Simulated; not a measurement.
**6 guesses for AlO₄ and where they end**

Method: DFT PBE, scalar-relativistic, plane waves, PAW. All cells share a 420 eV cutoff and Γ-centred k meshes spaced at most about 0.3 Å⁻¹ (about 0.25 or finer for metals, 2π included). Collinear spin in cells that started with moments and kept them past the coarse steps, no spin elsewhere.

Each guess was relaxed in cell and atoms at zero pressure, within the symmetry of its start. These are static total energies at zero pressure. Coordination counts O atoms around Al (those within 1.25 times the shortest such distance or 1.15 times the sum of covalent radii; a plus sign parts nearer from farther groups; the shortest distance is added where it is long for a bond).

| guess | made from | start group | V start (Å³/atom) | end group | V end (Å³/atom) | coordination at the end | gap on mesh (eV) | largest moment (μB) | E over the lowest end (meV/atom) |
| --- | --- | --- | --- | --- | --- | --- | --- | --- | --- |
| 1 | Mn4N type | Pm-3m | 9.7 | Pm-3m | 8.7 | Al 12+8 from 2.5 Å | 0 | - | 830 |
| 2 | SiF4 type | I-43m | 13.3 | Im-3m | 9.4 | Al 8 | 0 | 0.5 | 147 |
| 3 | random cell | Pm-3m | 11.5 | Pm-3m | 10.5 | Al 6 | 0 | 1.9 | 0 |
| 4 | random cell | P6mm | 11.6 | P6/mmm | 10.5 | Al 2+6 | 0 | 0.7 | 99 |
| 5 | SnI4 type | P-43m | 11.3 | P-43m | 12.6 | Al 4 | 0 | 1.0 | 422 |
| 6 | TmAu4 type | I4/m | 9.3 | ? | ? | ? | ? | ? | ? |

Guess 6 as it starts:

```cif
data_structure
_symmetry_space_group_name_H-M 'I4/m'
_symmetry_Int_Tables_number 87
_cell_length_a 5.3078
_cell_length_b 5.3078
_cell_length_c 3.2948
_cell_angle_alpha 90.000
_cell_angle_beta 90.000
_cell_angle_gamma 90.000
_cell_volume 92.82
loop_
_atom_site_label
_atom_site_type_symbol
_atom_site_symmetry_multiplicity
_atom_site_Wyckoff_symbol
_atom_site_fract_x
_atom_site_fract_y
_atom_site_fract_z
_atom_site_occupancy
Al1 Al 2 a 0.00000 0.00000 0.00000 1
O1 O 8 h 0.89996 0.30028 0.50000 1
```

Q: Predict the end of this guess and its energy over the lowest end.

A: It ends in space group I4/mmm (No. 139), with a = 7.686 Å, c = 2.842 Å, 16.8 Å³/atom and a gap of 0.08 eV, with moments up to 0.7 μB. It lies 153 meV/atom over the lowest end, within the noise of guess 2 and below guess 5. Counting O atoms around Al, this end has Al 8 and the lowest (guess 3) has Al 6.

Space group I4/mmm (No. 139). a = 7.686 Å, b = 7.686 Å, c = 2.842 Å, α = 90.00°, β = 90.00°, γ = 90.00°
```csv
atom,site,symmetry,x,y,z
Al,2a,4/mmm,0.0000,0.0000,0.0000
O,8j,m2m.,0.0000,0.8201,0.5000
```

Formation energies are uncorrected and refer to the elements' standard structures at the same level (O₂ as a molecule).

Q: Is the lowest end bound against the elements?

A: Yes: its formation energy is −0.34 eV/atom. It lies below the elements, which doesn't yet make it stable against other compounds or structures.

The k mesh leaves some 4 meV/atom of noise in the energy of each metallic cell. No dispersion correction is applied, so the spacing and binding between layers, chains or molecules are poorly described (I4/mmm, P-43m), and this can change margins and order among such cells. Kohn–Sham gaps at this level usually fall short of measured ones. In Pm-3m at 8.7 Å³/atom an odd number of electrons in the primitive cell allows no gap without spin; a larger cell or a magnetic state could open one. The magnetic state reached may not be the lowest. Cells relaxed within their symmetry can be saddle points. A lower structure may well exist outside this small set. Some candidate types were left out of the draw beforehand, so a known form may be missing.

The lowest end has six O atoms around Al, the familiar coordination of Al³⁺ in oxides, while the highest has no O within normal bonding distance of Al and so forgoes most of the ionic and polar covalent bonding. Coordination alone doesn't set the order, since fourfold Al is also common in oxides yet lies 422 meV/atom up here.

The deeper problem is electron count: Al supplies three valence electrons, far too few to turn four O atoms into oxide ions. The resulting O 2p holes probably account for the moments and the absent or very small gaps. Oxygen-rich solids usually relieve such a shortage by forming peroxide or superoxide pairs, but in the I4/mmm end the O atoms stay too far apart for either. The moment of 1.9 μB in the lowest end suggests an O atom left nearly unbonded.

The negative formation energy therefore mainly reflects strong Al–O bonding; alumina and O₂ are the expected products of decomposition.

Cost: 6 of the runs behind this (PBE cell relaxation; inputs of 5 atoms) took 13 s to 3.6 min of wall time each (median 50 s), on one thread of Intel Xeon at 2.7 GHz. Launch command: `dft run input.yaml --threads 1 --pin off --max-ram 2560MiB --backend cpu --events-out ev --progress --plain --runs-dir out`. The hosts were shared, so the times are rough. The program was a development build.
